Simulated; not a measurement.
**Settings compared: YbBi₂ClO₄**

Run with:

```bash
dft run input.yaml --threads 1 --pin off --max-ram 2560MiB --backend cpu --events-out ev --progress --plain --runs-dir out
```

Input:

```yaml
crystal:
  lattice:
    - [3.949548, 0.010077, 0.045635]
    - [0.010077, 3.789363, -0.101638]
    - [0.105601, -0.235194, 8.729686]
  atoms:
    - { symbol: Cl, position: [0.999486, 0.997083, 0.503403] }
    - { symbol: Bi, position: [0.515876, 0.50582, 0.714902] }
    - { symbol: Bi, position: [0.501776, 0.515554, 0.266046] }
    - { symbol: O, position: [0.508984, 0.018288, 0.860232] }
    - { symbol: O, position: [0.99834, 0.503296, 0.848981] }
    - { symbol: O, position: [0.488886, 0.002979, 0.146018] }
    - { symbol: O, position: [0.992105, 0.487756, 0.153178] }
    - { symbol: Yb, position: [0.991765, 0.997395, 0.994071], spin: 0.8 }
kpoints:
  mp_grid: { grid: [5, 5, 2], shift: [0.5, 0.0, 0.5] }
magnetization:
  spin_polarized: true
scf:
  occupations: { method: fermi_dirac }
hamiltonian:
  pseudopotentials: { kind: paw }
  xc: pbe
basis:
  ecutwfc: 420
output:
  forces: true
  stress: true
  eigenvalues: true
  write_density: true
  write_potential: true
  elf: true
  volumetric_format: npy
```

Origin of the cell: a strained cell with displaced atoms, so it need not be a known compound.

The smearing width isn't typed, so it takes its default of 0.1 eV.

Output of this run (shortened):

```
SCF iter   1: F=—  HF=-41943.213804 eV  Δρ=6.54e-2  dr2=1.56e1  dr2_m=3.07e-1  M=0.843 μB ∫|m|=0.853 μB
SCF iter   2: F=—  HF=-41942.630824 eV  Δρ=3.16e-2  dr2=3.99e0  dr2_m=1.45e-1  M=0.960 μB ∫|m|=0.960 μB  defer=112
SCF iter   3: F=—  HF=-41941.926282 eV  Δρ=2.56e-2  dr2=2.10e0  dr2_m=9.23e-2  M=0.994 μB ∫|m|=0.996 μB  defer=104
SCF iter   4: F=—  HF=-41941.680128 eV  Δρ=7.62e-3  dr2=3.26e-1  dr2_m=5.95e-3  M=0.997 μB ∫|m|=1.007 μB  defer=70
SCF iter   5: F=—  HF=-41941.620651 eV  Δρ=3.51e-3  dr2=5.69e-2  dr2_m=4.39e-4  M=0.997 μB ∫|m|=1.015 μB  defer=60
[… 9 lines left out …]
SCF iter  15: F=—  HF=-41941.653699 eV  Δρ=1.43e-5  dr2=1.12e-6  dr2_m=3.06e-8  M=0.989 μB ∫|m|=1.010 μB  defer=60
SCF iter  16: F=—  HF=-41941.653699 eV  Δρ=7.78e-6  dr2=4.99e-7  dr2_m=6.93e-10  M=0.989 μB ∫|m|=1.010 μB  defer=60
SCF iter  17: F=—  HF=-41941.653699 eV  Δρ=7.96e-6  dr2=2.45e-7  dr2_m=2.28e-9  M=0.989 μB ∫|m|=1.010 μB  defer=60
SCF iter  18: F=—  HF=-41941.653699 eV  Δρ=2.40e-6  dr2=4.24e-8  dr2_m=7.05e-10  M=0.989 μB ∫|m|=1.010 μB  defer=60
SCF iter  19: F=-41941.653699 eV  HF=-41941.653699 eV  Δρ=3.25e-6  dr2=2.74e-8  dr2_m=2.51e-9  M=0.989 μB ∫|m|=1.010 μB
SCF 1 converged in 19 iterations: F = -41941.653699 eV  dr2 = 2.74e-8
SCF converged after 19 iterations
Magnetization: 0.9894 μB (42.9947 up, 42.0053 down)
Absolute magnetization: 1.0095 μB (∫|ρ↑−ρ↓|, with the PAW one-centre terms)
Spin contamination: 0.0027 ħ² per cell (⟨S²⟩ above its minimum at these occupations)
Per-site moments (μB) at R_I (Å): [(0.002809, 1.317083), (-6.108e-6, 0.932377), (0.000961, 0.887640), (0.039366, 0.933256), (0.046511, 0.909147), (0.036089, 0.890620), (0.043346, 0.887640), (0.814673, 0.909147)]
Free energy (F): -41941.653699 eV
Harris-Foulkes:  -41941.653699 eV  (|F-HF|=2.49e-8)
Internal energy: -41941.516365 eV  (E = F + TS)
E sigma→0 (E₀):  -41941.585032 eV
Entropy (-TS):   -0.137334 eV (-17.167 meV/atom)
Fermi energy:    10.273839 eV
--- Per-component energies (eV) ---
  E_band       = -121.862174
  E_kinetic    = 1838.821714
  E_local      = -13159.217714  (includes V_loc(G=0)·N_el)
  E_nonlocal   = 1859.037794
  E_hartree    = 5451.890510
  E_xc         = -879.079216
  E_vxc        = -1004.653491  (∫ρ·V_xc dr)
  E_paw        = -29949.781473  (= ΣΔE_a)
  E_vpaw       = -559.635459  (= ΣTr[D̂ρ^β])
  E_aug_tail   = 0.008929  (compensation charges beyond the density's cutoff)
  E_ewald      = -7103.196909
  E_smearing   = -0.137334  (= −TS)
  Σ components = -41941.653699   (vs F -41941.653699, Δ=0.00e0)
[… 4 lines left out …]
  atom   4  O     -0.355151    -0.051208    -1.458773
  atom   5  O      0.190985    -0.282472    -1.103559
  atom   6  O      0.057954    -0.483242    -0.129835
  atom   7  O      0.331787     0.589587    -0.157789
  atom   8  Yb     0.352899     0.264185     0.335744
  max |Σ_I F_I| component: 3.09e-5 eV/Å
--- Stress (GPa, compression-positive) ---
        2.908749      -0.477368      -0.797921
       -0.477368       5.662400       2.747076
       -0.797921       2.747078       7.821221
  P = ⅓ Tr σ = 5.4641 GPa (54.641 kbar)
```

The same input was run again with these changes:

1. `basis.xc_grid` default → 4
2. `kpoints.mp_grid.shift` [0.5, 0.0, 0.5] → [0.5, 0.5, 0.5]; `hamiltonian.hubbard` default → { sites: [{ species: Yb, l: f, u_eff: 8.0 }], double_counting: fll }
3. `scf.convergence.dr2_threshold` default → 1.0e-09; `basis.ecutwfc` 420 → "700 eV"; `basis.ecutrho_ratio` default → 8
4. `basis.ENCUT` default → 0.3; `scf.max_iter` default → 50

| run | end | SCF iterations | P (GPa) | max force component (eV/Å) | gap on mesh (eV) | moment (μB) | ΔE(σ→0) (meV/atom) |
| --- | --- | --- | --- | --- | --- | --- | --- |
| base | converged | 19 | 5.46 | 1.621 | none | 0.99 | 0 |
| 1 | converged | 19 | 5.46 | 1.621 | none | 0.99 | -0.01 |
| 2 | converged | 45 | 4.89 | 1.655 | 2.23 | 1.00 | – |
| 3 | converged | 22 | 5.45 | 1.618 | none | 0.99 | -3.86 |
| 4 | input refused | 0 | – | – | – | – | – |

Energies are compared only where functional, datasets, charge and starting cell are the same.

Caveats of the base run: f shells without a U or exact exchange are poorly placed; no spin-orbit coupling, though heavy elements are present; one start, so the magnetic state may not be the lowest; the k mesh is coarse if the cell is a metal.

Run 2: typed moments were cut to what the open shells hold.

The base run ran for 51 s of wall time on 1 CPU thread(s) of a shared host, from the program's own first density.
